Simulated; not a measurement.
# ZnCd3S4: one candidate of a structure search, part 2 of 2

Aim: relax a trial structure of ZnCd3S4 and see where it ends, then test the end with a random kick.

DFT PBE, scalar-relativistic, plane waves, PAW.

### Step 5. Random kick, then relaxation

Atoms are moved at random (σ = 0.15 Å a coordinate) and the cell is strained at random (σ = 1.5 % a component).

input.yaml reads:

```yaml
crystal:
  lattice:
    - [4.1005853472, -0.0083973098, 0.0076347404]
    - [-2.0575649572, 3.5599453961, 0.0052413209]
    - [0.0251261396, 0.0344243947, 13.1627828328]
  atoms:
    - { symbol: Zn, position: [0.3453881752, 0.6485752504, 0.2519314812] }
    - { symbol: Cd, position: [-0.0661708252, -0.0453712427, 0.0246374515] }
    - { symbol: Cd, position: [-0.0162333456, 0.0134670098, 0.483352456] }
    - { symbol: Cd, position: [0.6781002625, 0.3535101579, 0.7509358286] }
    - { symbol: S, position: [-0.0343989441, -0.0509653526, 0.2053316237] }
    - { symbol: S, position: [0.0128067567, 0.0234026806, 0.6676015865] }
    - { symbol: S, position: [0.4044507029, 0.704703721, 0.4170995359] }
    - { symbol: S, position: [0.6760572176, 0.3526777757, 0.9491110367] }
basis:
  ecutwfc: 420
kpoints:
  mp_grid: { grid: [6, 6, 1] }
hamiltonian:
  xc: pbe
scf:
  occupations: { method: gaussian, width: 0.1 }
  lower_state_search: "off"
output:
  forces: true
  stress: true
  eigenvalues: true
relax:
  adjacent_minimum: "off"
  f_tol: 0.025
  max_steps: 60
  cell: { stress_tol: 0.25 }
```

Launch:

```bash
$ dft run input.yaml --threads 4 --pin off --max-ram 8192MiB --backend cpu --events-out ev --progress --plain --runs-dir out
```

What it wrote:

```text
Warning: RAYON_NUM_THREADS=4 ignored (pool sized by the plan → 4); use --threads N
Engine: dft, aarch64-unknown-linux-gnu
Pseudopotentials: kind: paw
Pseudopotential: Zn, paw, valence charge 12, recommended cutoff 420 eV (normal), Zn.paw
Pseudopotential: Cd, paw, valence charge 20, recommended cutoff 420 eV (normal), Cd.paw
Pseudopotential: S, paw, valence charge 6, recommended cutoff 420 eV (normal), S.paw
Functional definition: PBE
  parameter kappa = 0.804
  parameter beta = 0.06672455060314922
  exchange = pbe_x(kappa = kappa, mu = beta*pi^2/3)
  correlation = pbe_c(beta = beta)
Crystal: 8 atoms, lattice volume = 191.919 Å³
Basis set: ecut = 420 eV, 3705 PW (Γ), exchange–correlation on 60×60×180 points (8 copies of the dense FFT grid, shifted against one another)
Bands: 58, of which v1, the nominal top of the filled ones, is band 48 counted from 1 (47 counted from 0)
Symmetry: 1 space group operations
Space group: P1 (ITA 1), of the structure as read, at distance tolerance 5.8e-5 Å
k-points: 20 of 36 (time reversal used)
Non-local potential: Zn, projectors of the file, l = 0: 2, l = 1: 2, l = 2: 3, l = 3: 1
Non-local potential: Cd, projectors of the file, l = 0: 3, l = 1: 2, l = 2: 2, l = 3: 1
Non-local potential: S, projectors of the file, l = 0: 2, l = 1: 2, l = 2: 2
PAW form: soft (Blöchl's): semilocal exchange-correlation on the pseudo side does not see the compensation charge
PAW one-centre angular grid: Zn, 590 points (default); XC on 64 Gauss nodes
PAW one-centre angular grid: Cd, 590 points (default); XC on 64 Gauss nodes
PAW one-centre angular grid: S, 110 points (default); XC on 64 Gauss nodes
Initial density: superposition of atomic densities (neutral atoms: chi_scale 0, normalization atom), corrected by the library's trained network
Initial wavefunctions: pseudopotential atomic-orbital guess
Functional: x = pbe(κ = 0.804, μ = 0.2195149727645171), c = pbe(β = 0.06672455060314922)
SCF iter   1: F=—  HF=-31695.034321 eV  |F-HF|=—  |Δ(HF+E_count)|=         —  Δρ=9.42e-4  dr2=7.89e-3  ethr=1.77e-3  ⟨swp⟩=7.5  Hψ=4473  notcnv=0  defer=4
preconditioner: auto → Resta (q_TF=auto, 2.431 Å⁻¹)  ε∞=5.2  [insulator: Δε(μ)=1.097 eV  Ē_g=11.138 eV  σ=0.100 eV  W_gap=1.00  n_scr=52 (ndim 8)  ℏωp=22.7 eV  f_vac=0.114  D(μ)=0.00/eV (n_scr^D=0)  ε∞_Penn≈5.2]
SCF iter   2: F=—  HF=-31695.036376 eV  |F-HF|=—  |Δ(HF+E_count)|=   2.05e-3  Δρ=5.14e-4  dr2=1.64e-3  ethr=8.22e-6  ⟨swp⟩=2.4  Hψ=1999  notcnv=0  defer=4
SCF iter   3: F=—  HF=-31695.036265 eV  |F-HF|=—  |Δ(HF+E_count)|=   1.11e-4  Δρ=2.93e-4  dr2=2.23e-4  ethr=1.71e-6  ⟨swp⟩=2.0  Hψ=1425  notcnv=0  defer=4
SCF iter   4: F=—  HF=-31695.036220 eV  |F-HF|=—  |Δ(HF+E_count)|=   4.50e-5  Δρ=1.52e-4  dr2=5.63e-5  ethr=2.32e-7  ⟨swp⟩=2.0  Hψ=1524  notcnv=0  defer=4
SCF iter   5: F=—  HF=-31695.036268 eV  |F-HF|=—  |Δ(HF+E_count)|=   4.76e-5  Δρ=6.52e-5  dr2=1.14e-5  ethr=5.87e-8  ⟨swp⟩=2.0  Hψ=1550  notcnv=0  defer=4
SCF iter   6: F=—  HF=-31695.036270 eV  |F-HF|=—  |Δ(HF+E_count)|=   1.58e-6  Δρ=2.13e-5  dr2=1.18e-6  ethr=1.19e-8  ⟨swp⟩=2.0  Hψ=1795  notcnv=0  defer=4
SCF iter   7: F=—  HF=-31695.036271 eV  |F-HF|=—  |Δ(HF+E_count)|=   9.57e-7  Δρ=9.55e-6  dr2=1.86e-7  ethr=1.23e-9  ⟨swp⟩=2.0  Hψ=1794  notcnv=0  defer=4
SCF iter   8: F=-31695.036271 eV  HF=-31695.036271 eV  |F-HF|=3.19e-8  |Δ(HF+E_count)|=   1.52e-7  Δρ=2.70e-6  dr2=1.62e-8  ethr=1.04e-10  ⟨swp⟩=9.0  Hψ=4695  notcnv=0
SCF 1 converged in 8 iterations: F = -31695.036271 eV  dr2 = 1.62e-8
relax step   1: F+E_penalty+E_count = -31695.03627073 eV  Δ(F+E_penalty+E_count) = +0.000e0 eV  max|allowed force component| = 2.552e0 eV/Å  Δτ_max = 0.0000 Å  P = +3.499 GPa  Ω = 191.919 Å³  (8 SCF iters, dr2 threshold 1.00e-7 eV, accepted)
Crystal: 8 atoms, lattice volume = 192.597 Å³
Basis set: ecut = 420 eV, 3767 PW (Γ), exchange–correlation on 60×60×180 points (8 copies of the dense FFT grid, shifted against one another)
Initial density: handed on by an earlier stage of this run
Initial wavefunctions: those handed on with the density
iter 1 solved again at ethr=1.42e-4 eV; its pass at ethr=3.10e-3 eV (dr2=1.36e-1 eV) is discarded
SCF iter   1: F=—  HF=-31695.866132 eV  |F-HF|=—  |Δ(HF+E_count)|=         —  Δρ=1.04e-2  dr2=1.38e-1  ethr=1.42e-4  ⟨swp⟩=1.1  Hψ=5244  notcnv=0
preconditioner: auto → Resta (q_TF=auto, 2.429 Å⁻¹)  ε∞=5.2  [insulator: Δε(μ)=1.098 eV  Ē_g=11.142 eV  σ=0.100 eV  W_gap=1.00  n_scr=52 (ndim 8)  ℏωp=22.7 eV  f_vac=0.110  D(μ)=0.00/eV (n_scr^D=0)  ε∞_Penn≈5.2]
SCF iter   2: F=—  HF=-31695.845901 eV  |F-HF|=—  |Δ(HF+E_count)|=   2.02e-2  Δρ=5.44e-3  dr2=3.50e-2  ethr=1.42e-4  ⟨swp⟩=2.6  Hψ=1685  notcnv=0
SCF iter   3: F=—  HF=-31695.844166 eV  |F-HF|=—  |Δ(HF+E_count)|=   1.73e-3  Δρ=1.52e-3  dr2=4.10e-3  ethr=3.65e-5  ⟨swp⟩=2.0  Hψ=1640  notcnv=0
SCF iter   4: F=—  HF=-31695.843862 eV  |F-HF|=—  |Δ(HF+E_count)|=   3.04e-4  Δρ=9.45e-4  dr2=1.42e-3  ethr=4.27e-6  ⟨swp⟩=2.0  Hψ=1726  notcnv=0
SCF iter   5: F=—  HF=-31695.843365 eV  |F-HF|=—  |Δ(HF+E_count)|=   4.97e-4  Δρ=2.38e-4  dr2=1.85e-4  ethr=1.48e-6  ⟨swp⟩=2.0  Hψ=1423  notcnv=0
SCF iter   6: F=—  HF=-31695.843478 eV  |F-HF|=—  |Δ(HF+E_count)|=   1.13e-4  Δρ=1.04e-4  dr2=2.85e-5  ethr=1.93e-7  ⟨swp⟩=2.0  Hψ=1726  notcnv=0
SCF iter   7: F=—  HF=-31695.843497 eV  |F-HF|=—  |Δ(HF+E_count)|=   1.91e-5  Δρ=2.67e-5  dr2=1.93e-6  ethr=2.97e-8  ⟨swp⟩=2.0  Hψ=1773  notcnv=0
SCF iter   8: F=-31695.843500 eV  HF=-31695.843500 eV  |F-HF|=1.91e-7  |Δ(HF+E_count)|=   2.57e-6  Δρ=7.75e-6  dr2=1.94e-7  ethr=8.33e-10  ⟨swp⟩=9.1  Hψ=5194  notcnv=0
SCF 2 converged in 8 iterations: F = -31695.843500 eV  dr2 = 1.94e-7
relax step   2: F+E_penalty+E_count = -31695.84349997 eV  Δ(F+E_penalty+E_count) = -8.072e-1 eV  max|allowed force component| = 8.825e-1 eV/Å  Δτ_max = 0.1903 Å  P = +1.538 GPa  Ω = 192.597 Å³  energy of the carried Pulay correction = -1.791e-4 eV  (8 SCF iters, dr2 threshold 8.00e-7 eV, accepted)
Crystal: 8 atoms, lattice volume = 195.895 Å³
Basis set: ecut = 420 eV, 3825 PW (Γ), exchange–correlation on 60×60×180 points (8 copies of the dense FFT grid, shifted against one another)
iter 1 solved again at ethr=6.16e-5 eV; its pass at ethr=3.10e-3 eV (dr2=5.91e-2 eV) is discarded
SCF iter   1: F=—  HF=-31696.020159 eV  |F-HF|=—  |Δ(HF+E_count)|=         —  Δρ=7.18e-3  dr2=5.89e-2  ethr=6.16e-5  ⟨swp⟩=1.2  Hψ=5452  notcnv=0
preconditioner: auto → Resta (q_TF=auto, 2.423 Å⁻¹)  ε∞=5.1  [insulator: Δε(μ)=1.158 eV  Ē_g=11.057 eV  σ=0.100 eV  W_gap=1.00  n_scr=52 (ndim 8)  ℏωp=22.5 eV  f_vac=0.118  D(μ)=0.00/eV (n_scr^D=0)  ε∞_Penn≈5.1]
SCF iter   2: F=—  HF=-31696.008546 eV  |F-HF|=—  |Δ(HF+E_count)|=   1.16e-2  Δρ=3.65e-3  dr2=1.40e-2  ethr=6.13e-5  ⟨swp⟩=2.5  Hψ=1699  notcnv=0
SCF iter   3: F=—  HF=-31696.007843 eV  |F-HF|=—  |Δ(HF+E_count)|=   7.04e-4  Δρ=9.31e-4  dr2=1.24e-3  ethr=1.46e-5  ⟨swp⟩=2.2  Hψ=1737  notcnv=0
SCF iter   4: F=—  HF=-31696.007758 eV  |F-HF|=—  |Δ(HF+E_count)|=   8.46e-5  Δρ=5.23e-4  dr2=4.38e-4  ethr=1.29e-6  ⟨swp⟩=2.0  Hψ=1540  notcnv=0
SCF iter   5: F=—  HF=-31696.007736 eV  |F-HF|=—  |Δ(HF+E_count)|=   2.14e-5  Δρ=2.21e-4  dr2=9.75e-5  ethr=4.56e-7  ⟨swp⟩=2.1  Hψ=1580  notcnv=0
SCF iter   6: F=—  HF=-31696.007743 eV  |F-HF|=—  |Δ(HF+E_count)|=   6.98e-6  Δρ=6.60e-5  dr2=1.10e-5  ethr=1.02e-7  ⟨swp⟩=2.0  Hψ=1635  notcnv=0
SCF iter   7: F=-31696.007750 eV  HF=-31696.007749 eV  |F-HF|=7.18e-7  |Δ(HF+E_count)|=   5.99e-6  Δρ=1.39e-5  dr2=6.15e-7  ethr=8.33e-10  ⟨swp⟩=7.0  Hψ=5712  notcnv=0
SCF 3 converged in 7 iterations: F = -31696.007750 eV  dr2 = 6.15e-7
relax step   3: F+E_penalty+E_count = -31696.00775018 eV  Δ(F+E_penalty+E_count) = -1.643e-1 eV  max|allowed force component| = 7.726e-2 eV/Å  Δτ_max = 0.1388 Å  P = +0.092 GPa  Ω = 195.895 Å³  energy of the carried Pulay correction = -1.041e-3 eV  (7 SCF iters, dr2 threshold 8.00e-7 eV, accepted)
Crystal: 8 atoms, lattice volume = 196.207 Å³
iter 1 solved again at ethr=5.70e-7 eV; its pass at ethr=3.10e-3 eV (dr2=5.47e-4 eV) is discarded
SCF iter   1: F=—  HF=-31696.009352 eV  |F-HF|=—  |Δ(HF+E_count)|=         —  Δρ=6.85e-4  dr2=5.65e-4  ethr=5.70e-7  ⟨swp⟩=3.0  Hψ=5485  notcnv=0
preconditioner: auto → Resta (q_TF=auto, 2.422 Å⁻¹)  ε∞=5.2  [insulator: Δε(μ)=1.149 eV  Ē_g=11.032 eV  σ=0.100 eV  W_gap=1.00  n_scr=52 (ndim 8)  ℏωp=22.5 eV  f_vac=0.117  D(μ)=0.00/eV (n_scr^D=0)  ε∞_Penn≈5.2]
SCF iter   2: F=—  HF=-31696.009284 eV  |F-HF|=—  |Δ(HF+E_count)|=   6.82e-5  Δρ=3.62e-4  dr2=1.46e-4  ethr=5.70e-7  ⟨swp⟩=1.4  Hψ=1386  notcnv=0
SCF iter   3: F=—  HF=-31696.009331 eV  |F-HF|=—  |Δ(HF+E_count)|=   4.63e-5  Δρ=5.55e-5  dr2=8.61e-6  ethr=1.52e-7  ⟨swp⟩=2.5  Hψ=1825  notcnv=0
SCF iter   4: F=—  HF=-31696.009332 eV  |F-HF|=—  |Δ(HF+E_count)|=   1.27e-6  Δρ=3.88e-5  dr2=1.96e-6  ethr=8.97e-9  ⟨swp⟩=2.0  Hψ=1733  notcnv=0
SCF iter   5: F=—  HF=-31696.009331 eV  |F-HF|=—  |Δ(HF+E_count)|=   7.65e-7  Δρ=1.63e-5  dr2=4.06e-7  ethr=2.04e-9  ⟨swp⟩=2.0  Hψ=1539  notcnv=0
SCF iter   6: F=-31696.009331 eV  HF=-31696.009331 eV  |F-HF|=4.53e-8  |Δ(HF+E_count)|=   8.23e-9  Δρ=4.68e-6  dr2=6.73e-8  ethr=3.89e-10  ⟨swp⟩=5.8  Hψ=4584  notcnv=0
SCF 4 converged in 6 iterations: F = -31696.009331 eV  dr2 = 6.73e-8
relax step   4: F+E_penalty+E_count = -31696.00933114 eV  Δ(F+E_penalty+E_count) = -1.581e-3 eV  max|allowed force component| = 2.018e-2 eV/Å  Δτ_max = 0.0132 Å  P = +0.012 GPa  Ω = 196.207 Å³  energy of the carried Pulay correction = -1.122e-3 eV  (6 SCF iters, dr2 threshold 3.73e-7 eV, accepted)
Basis set: ecut = 420 eV, 3825 PW (Γ), exchange–correlation on 60×60×192 points (8 copies of the dense FFT grid, shifted against one another)
Initial wavefunctions: pseudopotential atomic-orbital guess (no wavefunctions were taken with the density)
iter 1 solved again at ethr=2.68e-7 eV; its pass at ethr=3.10e-3 eV (dr2=2.58e-4 eV) is discarded
SCF iter   1: F=—  HF=-31696.009044 eV  |F-HF|=—  |Δ(HF+E_count)|=         —  Δρ=1.53e-4  dr2=1.91e-6  ethr=2.68e-7  ⟨swp⟩=3.0  Hψ=7478  notcnv=0
preconditioner: auto → Resta (q_TF=auto, 2.422 Å⁻¹)  ε∞=5.2  [insulator: Δε(μ)=1.152 eV  Ē_g=11.032 eV  σ=0.100 eV  W_gap=1.00  n_scr=52 (ndim 8)  ℏωp=22.5 eV  f_vac=0.116  D(μ)=0.00/eV (n_scr^D=0)  ε∞_Penn≈5.2]
SCF iter   2: F=—  HF=-31696.010062 eV  |F-HF|=—  |Δ(HF+E_count)|=   1.02e-3  Δρ=7.96e-5  dr2=9.00e-7  ethr=1.99e-9  ⟨swp⟩=2.0  Hψ=1831  notcnv=0
SCF iter   3: F=—  HF=-31696.010367 eV  |F-HF|=—  |Δ(HF+E_count)|=   3.05e-4  Δρ=2.07e-5  dr2=8.42e-8  ethr=9.38e-10  ⟨swp⟩=2.0  Hψ=1513  notcnv=0
SCF iter   4: F=—  HF=-31696.010387 eV  |F-HF|=—  |Δ(HF+E_count)|=   2.02e-5  Δρ=2.46e-6  dr2=1.02e-8  ethr=8.77e-11  ⟨swp⟩=2.0  Hψ=1566  notcnv=0
SCF iter   5: F=—  HF=-31696.010387 eV  |F-HF|=—  |Δ(HF+E_count)|=   5.13e-8  Δρ=9.94e-7  dr2=3.08e-9  ethr=2.08e-12  ⟨swp⟩=5.2  Hψ=4214  notcnv=0
SCF iter   6: F=-31696.010387 eV  HF=-31696.010387 eV  |F-HF|=1.93e-9  |Δ(HF+E_count)|=   3.04e-9  Δρ=3.78e-7  dr2=4.26e-10  ethr=2.08e-12  ⟨swp⟩=4.0  Hψ=3495  notcnv=0
SCF 5 converged in 6 iterations: F = -31696.010387 eV  dr2 = 4.26e-10
relax step   5: F+E_penalty+E_count = -31696.01038737 eV  Δ(F+E_penalty+E_count) = -1.056e-3 eV  max|allowed force component| = 2.032e-2 eV/Å  Δτ_max = 0.0000 Å  P = +0.008 GPa  Ω = 196.207 Å³  stress off target by 3.20e-2 GPa  SCF on the basis re-selected at this cell (its energy is not comparable with the rows above)  (6 SCF iters)
basis re-selected at this cell: Δ(F+E_penalty+E_count) = -1.056e-3 eV, ΔP = -0.004 GPa vs the last step (what re-selecting the basis moved, of the pressure what is left beyond the Pulay correction that the steps carried, after the strain that the cell walked since its last selection, with what the two solves' SCF thresholds leave and, on support functions, any second-order correction that the steps lacked; it is no measure of the basis error at this ecutwfc). The dense FFT grid was sized anew with the basis: this SCF ran on 30×30×96 points, the steps before it on 30×30×90, so part of this shift can come from that change (see relax.cell in the input reference). This SCF's stress stands 3.20e-2 GPa from its target on what of the cell is left free (relax.cell.stress_tol is 2.50e-1 GPa) and its largest allowed force component is 2.03e-2 eV/Å (relax.f_tol is 2.50e-2 eV/Å): within both
SCF converged after 6 iterations
Free energy (F): -31696.010387 eV
Harris-Foulkes:  -31696.010387 eV  (|F-HF|=1.93e-9)
Internal energy: -31696.010387 eV  (E = F + TS)
E sigma→0 (E₀):  -31696.010387 eV
Fermi energy:    6.749438 eV
--- Per-component energies (eV) ---
  E_band       = -1559.576848
  E_kinetic    = 2070.157559
  E_local      = -14538.922278  (includes V_loc(G=0)·N_el)
  E_nonlocal   = 830.334966
  E_hartree    = 6591.955300
  E_xc         = -1053.958604
  E_vxc        = -1064.024637  (∫ρ·V_xc dr)
  E_paw        = -16481.405470  (= ΣΔE_a)
  E_vpaw       = -2041.032416  (= ΣTr[D̂ρ^β])
  E_aug_tail   = -0.000297  (compensation charges beyond the density's cutoff)
  E_ewald      = -9114.171563
  E_smearing   = -0.000000  (= −TS)
  E_closure    = 0.000000  (closes the sum)
  Σ components = -31696.010387   (vs F -31696.010387, Δ=0.00e0)
--- Forces (eV/Å), atoms counted from 1 ---
  atom   1  Zn    -0.01593295     0.00049835     0.02032193
  atom   2  Cd     0.00367981     0.00293631     0.00591532
  atom   3  Cd     0.00086628     0.00326059     0.00224397
  atom   4  Cd    -0.00419855    -0.00564581    -0.00246705
  atom   5  S      0.01080388     0.00246876    -0.00600415
  atom   6  S      0.00236649     0.00151419     0.00221658
  atom   7  S      0.00269179    -0.00520205    -0.01511121
  atom   8  S     -0.00027705     0.00016903    -0.00711685
  max |Σ_I F_I| component: 1.47e-6 eV/Å
--- Stress (GPa, compression-positive) ---
        0.008365       0.011409      -0.002894
        0.011409       0.020002      -0.013580
       -0.002894      -0.013580      -0.003252
  P = ⅓ Tr σ = 0.0084 GPa (0.084 kbar)
--- Band table (eV; the first three rows and the last of 20) ---
  k-point 0: bands = ["-95.1069", "-95.1014", "-95.0983", "-56.1805", "-56.1804", "-56.1766", "-56.1751", "-56.1748", "-56.1730", "-56.1726", "-56.1709", "-56.1658", "-6.2036", "-5.9281", "-5.8521", "-5.6448", "-1.4564", "-1.4555", "-1.4254", "-1.4200", "-1.4191", "-1.3876", "-1.3868", "-1.2905", "-1.0523", "-1.0516", "-1.0349", "-1.0346", "-1.0128", "-1.0121", "-0.9084", "0.0866", "0.0893", "0.2390", "0.3688", "0.3691", "1.7363", "3.5511", "3.6502", "5.2658", "5.2745", "5.7213", "5.7237", "5.8460", "5.8503", "6.0331", "6.1687", "6.1710", "7.3230", "8.6772", "9.1212", "9.2849", "11.9846", "12.3406", "12.3676", "12.4295", "12.8858", "13.0082"]
  k-point 1: bands = ["-95.1069", "-95.1014", "-95.0983", "-56.1806", "-56.1805", "-56.1766", "-56.1751", "-56.1749", "-56.1731", "-56.1727", "-56.1709", "-56.1658", "-6.0931", "-5.8497", "-5.7799", "-5.5990", "-1.4178", "-1.4090", "-1.3924", "-1.3761", "-1.3636", "-1.3368", "-1.3320", "-1.2419", "-1.0817", "-1.0545", "-1.0509", "-1.0315", "-1.0224", "-1.0049", "-0.8231", "0.1020", "0.1214", "0.2581", "0.3656", "0.3699", "1.9170", "3.3613", "3.5403", "4.4187", "4.8451", "4.9758", "5.0132", "5.2264", "5.4678", "5.6056", "5.8893", "5.9927", "8.4502", "9.4705", "9.8393", "10.0535", "11.5225", "11.7956", "12.0458", "12.7272", "12.8035", "12.9149"]
  k-point 2: bands = ["-95.1069", "-95.1014", "-95.0983", "-56.1808", "-56.1806", "-56.1766", "-56.1753", "-56.1750", "-56.1733", "-56.1729", "-56.1709", "-56.1658", "-5.8470", "-5.6901", "-5.6362", "-5.5197", "-1.3706", "-1.3577", "-1.3210", "-1.3003", "-1.2471", "-1.2413", "-1.1825", "-1.1144", "-1.0997", "-1.0215", "-1.0202", "-1.0075", "-0.9830", "-0.9049", "-0.6656", "0.1608", "0.1856", "0.2955", "0.3792", "0.4046", "2.1061", "2.5360", "2.7157", "3.3798", "3.5812", "4.4691", "4.5046", "4.8103", "5.0119", "5.1589", "5.4198", "5.6379", "9.2606", "9.6319", "10.0766", "10.4210", "11.0505", "11.3465", "12.0954", "12.6974", "13.1238", "13.1745"]
  k-point 19: bands = ["-95.1069", "-95.1013", "-95.0983", "-56.1811", "-56.1805", "-56.1766", "-56.1754", "-56.1751", "-56.1733", "-56.1730", "-56.1708", "-56.1657", "-5.6987", "-5.6092", "-5.5679", "-5.4981", "-1.3597", "-1.3383", "-1.2976", "-1.2712", "-1.2421", "-1.2008", "-1.1426", "-1.0945", "-1.0546", "-0.9893", "-0.9829", "-0.9646", "-0.8383", "-0.6669", "-0.6037", "0.2003", "0.2117", "0.3276", "0.3908", "0.4785", "1.7251", "2.0150", "2.4378", "2.5007", "3.7569", "4.1612", "4.2436", "4.8064", "4.8720", "4.9544", "5.1769", "5.4680", "9.2445", "9.3407", "9.9360", "10.5189", "10.9595", "11.2031", "12.1620", "12.4352", "13.0629", "13.5275"]
--- Relaxed structure (4 steps of the walk, 4 accepted, 1 SCFs on fresh bases) ---
  F+E_penalty+E_count = -31696.01038737 eV   max|allowed force component| = 2.032e-2 eV/Å   (the final SCF, on the basis selected at the relaxed cell)
  cell:  # Å, volume = 196.2072 Å³
    - [4.100351161091603, -0.0014870221918792206, 0.00017060318531699273]
    - [-2.051470335448218, 3.550079124902487, 0.0011299774516192705]
    - [0.0005678283899656598, 0.004506667519243109, 13.481772560383012]
  atoms:
    - { symbol: Zn, position: [0.33481747648820964, 0.6658919500912106, 0.24985694756596905] }
    - { symbol: Cd, position: [-0.001900907534228123, -0.0013922856970745687, 0.009553679626338912] }
    - { symbol: Cd, position: [-0.0005997998816488722, 0.0001110795930384965, 0.49259107326456614] }
    - { symbol: Cd, position: [0.6681743616159096, 0.33507867144272246, 0.7510845948304288] }
    - { symbol: S, position: [0.000268949182912369, -0.0007987351051950492, 0.19966490113585786] }
    - { symbol: S, position: [0.0010829537875597596, 0.001698370448418095, 0.6820017598485967] }
    - { symbol: S, position: [0.3328770900033476, 0.6672576411565697, 0.4246457751482999] }
    - { symbol: S, position: [0.6652798763379378, 0.3321533081703107, 0.9406022686799419] }
```

Run time: 27 s. Hardware: 4 threads of Arm Neoverse V2, shared host; peak memory 0.64 GiB.

Relaxation path:

```
step  energy from step 1 (eV/cell)  largest force component (eV/Å)  pressure (GPa)  volume (Å³)
   1                        0.0000                          2.5522            3.50       191.92
   2                       -0.8072                          0.8825            1.54       192.60
   3                       -0.9715                          0.0773            0.09       195.89
   4                       -0.9731                          0.0202            0.01       196.21
   5                       -0.9741                          0.0203            0.01       196.21
```

Step 1 is the start. Step 5 repeats the geometry before it on a plane-wave basis chosen anew for that cell, so its energy need not be comparable with the rows above.

|  | before | after | change |
| --- | --- | --- | --- |
| a (Å) | 4.101 | 4.100 | 0.0 % |
| b (Å) | 4.112 | 4.100 | -0.3 % |
| c (Å) | 13.163 | 13.482 | +2.4 % |
| α (°) | 89.85 | 89.97 | +0.1 % |
| β (°) | 89.78 | 90.00 | +0.2 % |
| γ (°) | 120.14 | 120.04 | -0.1 % |
| volume (Å³/atom) | 23.99 | 24.53 | +2.2 % |
| shortest distance (Å) | 2.188 | 2.356 | +7.7 % |
| space group (0.01 Å) | P1 | P1 | same |

Change from the reference: 0.0 meV/atom, -0.0 % in volume. At a tolerance of 0.1 Å, which suits this loose relaxation, its space group is P3m1.

### Step 6. Results

What follows sums up all 2 parts.

```
                              quantity                                                                        value
symmetry at the end (tolerance 0.02 Å)                                                   space group P3m1 (No. 156)
                     conventional cell  a = 4.099 Å, b = 4.099 Å, c = 13.489 Å, α = 90.00°, β = 90.00°, γ = 120.00°
                                volume                                                                24.53 Å³/atom
              energy over the elements                                                                -0.68 eV/atom
                       gap on the mesh                                                                      1.15 eV
```

What this shows: The space group P3m1 (No. 156) is kept, at nearly the size of the first guess. It lies below the elements, which doesn't yet make it stable: competing phases were not computed in this session. The kicked cell came back to the same energy, so the end is stable against the distortions that fit this cell and this draw; modes that don't fit the cell aren't tested.
